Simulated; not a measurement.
A crystal relaxed with r2SCAN in a PAW code has space group Fm-3m (No. 225) and a = 6.433 Å.

```tsv
atom	site	x	y	z
Xx	4a	0.0000	0.0000	0.0000
Cl	4b	0.5000	0.0000	0.0000
```

The r2SCAN gap is direct at L: 2.71 eV. With HSE06 the gap is 3.16 eV and direct, at L. Meshes: r2SCAN 8×8×8, HSE06 6×6×6. r2SCAN's ε∞ is 4.1 in all directions.

Problem. Which element is Xx?
A. Ga
B. B
C. Tl
D. In

Solution. C. Xx is Tl: rocksalt TlCl. Around Tl lie 6 Cl at 3.22 Å; around Cl lie 6 Tl at 3.22 Å.

Note: simulated data, non-magnetic, for a generated structure that need not be the stable one.

Spin-orbit coupling is left out; in compounds of Pb, Bi, Tl or Hg it can lower a gap by up to about 1 eV, split its edges or invert the bands.

Time and hardware: 8 timed runs behind this (inputs of 2 atoms) took 1.8 to 99 s of wall time each (median 11 s), on 2 threads of Intel Xeon Platinum 8259CL (Skylake/Cascade Lake). The hosts were shared, and the program was a development build.
